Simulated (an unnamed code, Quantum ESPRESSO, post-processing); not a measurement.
# LiH(001): dielectric constant from slabs in a field, part 3 of 7

Wanted: electronic and ionic screening from finite-field slabs, the first being LiH(001), 5 layers.

Quantum ESPRESSO 7.5; plane-wave DFT, LDA, GBRV ultrasoft pseudopotentials; geometry by the unnamed code with PAW datasets.

So far. Step 3 (Ground state, 5 layers: no field): The run needed 19 iterations to bring the estimated error under 1e-10 Ry; the largest force on any atom, held or free, is 0.09 eV/Å. Step 4 (Electrostatic potential, 5 layers): The vacuum is flat to 0.1 meV/Å, so its level is well defined. Inside the slab the curve depends on the local part of the pseudopotentials; only the vacuum level has a meaning of its own.

## Step 5: SCF with pw.x, 5 layers: field 0.1 V/Å

With the ions clamped, only the electrons screen the field of 0.1 V/Å.

The input, n5.f1.in:

```
&control
  prefix = 'n5.f1'
  outdir = './out'
  pseudo_dir = './pseudo'
  calculation = 'scf'
  tprnfor = .true.
  tefield = .true.
  dipfield = .true.
/
&system
  ibrav = 0
  nat = 10
  ntyp = 2
  ecutwfc = 40
  ecutrho = 200
  occupations = 'fixed'
  edir = 3
  emaxpos = 0.97
  eopreg = 0.04
  eamp = 0.00194469
/
&electrons
  conv_thr = 1e-10
  mixing_beta = 0.5
  electron_maxstep = 120
/
ATOMIC_SPECIES
  Li  6.9400  li_lda_v1.4.uspp.F.UPF
  H   1.0080  h_lda_v1.4.uspp.F.UPF
CELL_PARAMETERS angstrom
  2.82842712470000 0.00000000000000 0.00000000000000
  0.00000000000000 2.82842712470000 0.00000000000000
  0.00000000000000 0.00000000000000 24.00000000000000
ATOMIC_POSITIONS crystal
  Li  0.000000000000 0.000000000000 0.335481629315
  H   0.500000000000 0.500000000000 0.333157298721
  Li  0.500000000000 0.500000000000 0.416594117981
  H   -0.000000000000 0.000000000000 0.416850447819
  Li  -0.000000000000 0.000000000000 0.499999968478
  H   0.500000000000 0.500000000000 0.500000070519
  Li  0.500000000000 0.500000000000 0.583405803976
  H   -0.000000000000 0.000000000000 0.583149634308
  Li  0.000000000000 0.000000000000 0.664518293867
  H   0.500000000000 0.500000000000 0.666842735015
K_POINTS automatic
  8 8 1 0 0 0
```

Run with:

```
OMP_NUM_THREADS=1 mpirun -n 4 pw.x -nk 4 -in n5.f1.in > n5.f1.out
```

Output:

```text
[banner, memory and clock lines left out]
Program PWSCF v.7.5 starts
[citation notice left out]

[...]
bravais-lattice index     =            0
     lattice parameter (alat)  =       5.3450  a.u.
     unit-cell volume          =    1295.6802 (a.u.)^3
     number of atoms/cell      =           10
     number of atomic types    =            2
     number of electrons       =        20.00
     number of Kohn-Sham states=           10
     kinetic-energy cutoff     =      40.0000  Ry
     charge density cutoff     =     200.0000  Ry
     scf convergence threshold =      1.0E-10
     mixing beta               =       0.5000
     number of iterations used =            8  plain     mixing
     Exchange-correlation=  SLA  PZ   NOGX NOGC
                           (   1   1   0   0   0   0   0)

[...]
PseudoPot. # 1 for Li read from file:
     ./pseudo/li_lda_v1.4.uspp.F.UPF
     Pseudo is Ultrasoft, Zval =  3.0
     Generated by new atomic code, or converted to UPF format
     Using radial grid of  751 points,  5 beta functions with:
                l(1) =   0
                l(2) =   0
                l(3) =   0
                l(4) =   1
                l(5) =   1
     Q(r) pseudized with 10 coefficients,  rinner =    1.150   1.150   1.150

     PseudoPot. # 2 for H  read from file:
     ./pseudo/h_lda_v1.4.uspp.F.UPF
     Pseudo is Ultrasoft, Zval =  1.0
     Generated by new atomic code, or converted to UPF format
     Using radial grid of  615 points,  2 beta functions with:
                l(1) =   0
                l(2) =   0
     Q(r) pseudized with  8 coefficients,  rinner =    0.700

     atomic species   valence    mass     pseudopotential
     Li                3.00     6.94000     Li( 1.00)
     H                 1.00     1.00800     H ( 1.00)

     No symmetry found

[...]
number of k points=    34
[...]
Dense  grid:    61509 G-vectors     FFT dimensions: (  25,  25, 216)

     Smooth grid:    44211 G-vectors     FFT dimensions: (  24,  24, 192)

     Initial potential from superposition of free atoms

     starting charge      17.7462, renormalised to      20.0000

     negative rho (up, down):  9.305E-05 0.000E+00

     Adding external electric field

     Computed dipole along edir(3) :
        Dipole               -0.0000 Ry au,         -0.0000 Debye
        Dipole field         -0.0000 Ry au,

        E field amplitude [Ha a.u.]:  1.9447E-03
        Potential amp.        0.1693 Ry
        Total length         43.5393 bohr

     Starting wfcs are   30 randomized atomic wfcs

     Self-consistent Calculation

     iteration #  1     ecut=    40.00 Ry     beta= 0.50
     Davidson diagonalization with overlap
     ethr =  1.00E-02,  avg # of iterations =  1.0

     negative rho (up, down):  1.479E-05 0.000E+00

     Adding external electric field

     Computed dipole along edir(3) :
        Dipole                0.0852 Ry au,          0.2164 Debye
        Dipole field          0.0008 Ry au,

        E field amplitude [Ha a.u.]:  1.9447E-03
        Potential amp.        0.0974 Ry
        Total length         43.5393 bohr

     total energy              =     -77.51320159 Ry
     estimated scf accuracy    <       0.80125895 Ry

     iteration #  2     ecut=    40.00 Ry     beta= 0.50
[...]
negative rho (up, down):  3.886E-05 0.000E+00

[...]
Dipole                0.0911 Ry au,          0.2317 Debye
[...]
E field amplitude [Ha a.u.]:  1.9447E-03
[...]
total energy              =     -77.48207388 Ry
     estimated scf accuracy    <       0.12063447 Ry

     iteration #  3     ecut=    40.00 Ry     beta= 0.50
[...]
negative rho (up, down):  5.243E-05 0.000E+00

[...]
Dipole                0.0709 Ry au,          0.1802 Debye
[...]
E field amplitude [Ha a.u.]:  1.9447E-03
[...]
total energy              =     -77.52835543 Ry
     estimated scf accuracy    <       0.00901118 Ry

     iteration #  4     ecut=    40.00 Ry     beta= 0.50
[...]
negative rho (up, down):  8.567E-05 0.000E+00

[...]
Dipole                0.0651 Ry au,          0.1654 Debye
[...]
E field amplitude [Ha a.u.]:  1.9447E-03
[...]
total energy              =     -77.52976048 Ry
     estimated scf accuracy    <       0.00383869 Ry

     iteration #  5     ecut=    40.00 Ry     beta= 0.50
[...]
negative rho (up, down):  1.019E-04 0.000E+00

[...]
Dipole                0.0727 Ry au,          0.1847 Debye
[...]
E field amplitude [Ha a.u.]:  1.9447E-03
[...]
total energy              =     -77.53008259 Ry
     estimated scf accuracy    <       0.00052533 Ry

     iteration #  6     ecut=    40.00 Ry     beta= 0.50
[...]
negative rho (up, down):  1.033E-04 0.000E+00

[...]
Dipole                0.0724 Ry au,          0.1840 Debye
[...]
E field amplitude [Ha a.u.]:  1.9447E-03
[...]
total energy              =     -77.53016036 Ry
     estimated scf accuracy    <       0.00001153 Ry

[...]
iteration # 13     ecut=    40.00 Ry     beta= 0.50
[...]
negative rho (up, down):  1.058E-04 0.000E+00

[...]
Dipole                0.0715 Ry au,          0.1816 Debye
[...]
E field amplitude [Ha a.u.]:  1.9447E-03
[...]
total energy              =     -77.53017404 Ry
     estimated scf accuracy    <          5.6E-10 Ry

     iteration # 14     ecut=    40.00 Ry     beta= 0.50
[...]
negative rho (up, down):  1.058E-04 0.000E+00

[...]
Dipole                0.0715 Ry au,          0.1816 Debye
[...]
E field amplitude [Ha a.u.]:  1.9447E-03
[...]
total energy              =     -77.53017404 Ry
     estimated scf accuracy    <          8.2E-10 Ry

     iteration # 15     ecut=    40.00 Ry     beta= 0.50
[...]
negative rho (up, down):  1.058E-04 0.000E+00

[...]
Dipole                0.0715 Ry au,          0.1817 Debye
[...]
E field amplitude [Ha a.u.]:  1.9447E-03
[...]
total energy              =     -77.53017404 Ry
     estimated scf accuracy    <          2.1E-10 Ry

     iteration # 16     ecut=    40.00 Ry     beta= 0.50
[...]
negative rho (up, down):  1.058E-04 0.000E+00

[...]
Dipole                0.0715 Ry au,          0.1817 Debye
[...]
E field amplitude [Ha a.u.]:  1.9447E-03
[...]
End of self-consistent calculation

          k = 0.0000 0.0000 0.0000 (  5515 PWs)   bands (ev):

   -46.0473 -45.8911 -45.8317 -45.7845 -45.7034  -7.7931  -7.1402  -6.1396
    -4.8761  -3.4210

          k = 0.0000 0.1250 0.0000 (  5581 PWs)   bands (ev):

   -46.0445 -45.8881 -45.8278 -45.7829 -45.7014  -7.6145  -6.9729  -5.9913
    -4.7635  -3.3923

[...]
highest occupied level (ev):    -1.8895

!    total energy              =     -77.53017404 Ry
     estimated scf accuracy    <          2.8E-12 Ry

     The total energy is the sum of the following terms:
     one-electron contribution =    -505.26078981 Ry
     hartree contribution      =     246.88453466 Ry
     xc contribution           =     -19.59538297 Ry
     ewald contribution        =     200.44169251 Ry
     electric field correction =      -0.00022844 Ry

     convergence has been achieved in  16 iterations

     Forces acting on atoms (cartesian axes, Ry/au):

     atom    1 type  1   force =     0.00000002    0.00000004    0.00306852
     atom    2 type  2   force =    -0.00000001    0.00000000    0.00245018
     atom    3 type  1   force =     0.00000000   -0.00000001    0.00079476
     atom    4 type  2   force =    -0.00000001    0.00000000   -0.00100626
     atom    5 type  1   force =     0.00000001   -0.00000002    0.00084908
     atom    6 type  2   force =    -0.00000000   -0.00000000   -0.00084011
     atom    7 type  1   force =    -0.00000001   -0.00000001    0.00091521
     atom    8 type  2   force =    -0.00000000    0.00000001   -0.00065700
     atom    9 type  1   force =    -0.00000000   -0.00000001   -0.00134726
     atom   10 type  2   force =     0.00000000   -0.00000000   -0.00422712

     Total force =     0.006280     Total SCF correction =     0.000003

[...]
```

Numbers from this step:

- free energy: -1054.8518 eV
- dipole along the normal: 0.03783 e·Å
- valence top, on the run's zero: -1.889 eV

## Step 6: Electrostatic potential, 5 layers

The input, n5.f1.pot.in:

```
&inputpp
  prefix = 'n5.f1'
  outdir = './out'
  filplot = 'n5.f1.pot.dat'
  plot_num = 11
/
```

Run with:

```
OMP_NUM_THREADS=1 mpirun -n 4 pp.x -in n5.f1.pot.in > n5.f1.pot.out
```

Read from the output:

- slope of the potential above: 0.1000 eV/Å
- upper vacuum line continued to the top atoms, over the valence top: 4.084 eV
- slope of the potential below: 0.09997 eV/Å
- lower vacuum line continued to the bottom atoms, over the valence top: 4.138 eV

The slope in the vacuum is 0.100 eV/Å for an applied 0.10 V/Å, as it should be.

Each curve counts from the valence top of its own run.

The runs together. Table of potential energy by z:

```
z (Å)  potential at 0.0 V/Å (eV)  potential at 0.1 V/Å (eV)
  0.0                       4.19                       3.72
  0.5                       4.18                       3.39
  1.0                       4.18                       3.44
  1.5                       4.18                       3.49
  2.0                       4.18                       3.54
  2.5                       4.18                       3.59
  3.0                       4.18                       3.64
  3.5                       4.18                       3.69
  4.0                       4.18                       3.74
  4.5                       4.18                       3.79
  5.0                       4.18                       3.83
  5.5                       4.17                       3.87
  6.0                       4.11                       3.86
  6.5                       3.91                       3.70
  7.0                       3.19                       3.01
  7.5                      0.615                      0.453
  8.0                      -3.20                      -3.36
  8.5                    -0.0272                     -0.180
  9.0                       2.20                       2.06
  9.5                      0.192                     0.0677
 10.0                      -3.29                      -3.41
 10.5                      0.167                     0.0562
 11.0                       2.23                       2.13
 11.5                      0.151                     0.0689
 12.0                      -3.33                      -3.41
 12.5                      0.151                     0.0826
 13.0                       2.23                       2.17
 13.5                      0.167                      0.127
 14.0                      -3.29                      -3.33
 14.5                      0.193                      0.167
 15.0                        2.2                       2.19
 15.5                    -0.0272                    -0.0251
 16.0                      -3.20                      -3.19
 16.5                      0.615                      0.627
 17.0                       3.19                       3.22
 17.5                       3.91                       3.97
 18.0                       4.11                       4.22
 18.5                       4.17                       4.32
 19.0                       4.18                       4.38
 19.5                       4.18                       4.43
 20.0                       4.18                       4.48
 20.5                       4.18                       4.53
 21.0                       4.19                       4.58
 21.5                       4.19                       4.63
 22.0                       4.19                       4.68
 22.5                       4.19                       4.73
 23.0                       4.19                       4.78
 23.5                       4.19                       4.48
```

## Step 7: Clamped-ion dielectric constant from the field inside the slab, 5 layers

Numbers from this step:

| Property | Result |
| --- | --- |
| change of slope in the vacuum | 0.09999 eV/Å |
| polarisability a cell | 5.448 Å³ |
| sheet polarisability 4πα/A | 8.557 Å |
| change of slope inside | 0.02119 eV/Å |
| dielectric constant | 4.718 |

Running mean over one layer period, set to zero at the slab's centre. Change of the potential energy, second field less first against z:

```
z (Å)  change of the potential energy, second field less first (eV)
    0                                                        -0.185
    1                                                        -0.648
    2                                                        -0.571
    3                                                        -0.471
    4                                                        -0.371
    5                                                        -0.272
    6                                                        -0.180
    7                                                        -0.113
    8                                                       -0.0825
    9                                                       -0.0634
   10                                                       -0.0425
   11                                                       -0.0212
   12                                                             0
   13                                                        0.0212
   14                                                        0.0425
   15                                                        0.0634
   16                                                        0.0826
   17                                                         0.114
   18                                                         0.182
   19                                                         0.275
   20                                                         0.374
   21                                                         0.473
   22                                                         0.573
   23                                                         0.464
```

ε = 0.1000 / 0.0212 = 4.72.

[end of part 3 of 7]

[Logs are printed without paths, hosts, clocks, repeated set-up lines and the standing remarks that a program may print on its own settings, such as how far it seeks lower states.]

[Hosts, paths, dates, database ids (printed as entryN), source tags and the programs' standing remarks are cut or masked in the printed files.]

[Maps of the electrostatic potential energy from the unnamed code leave out the sawtooth potential of an applied field or a dipole correction, so their vacuum need not be flat; planar profiles and work functions include it.]
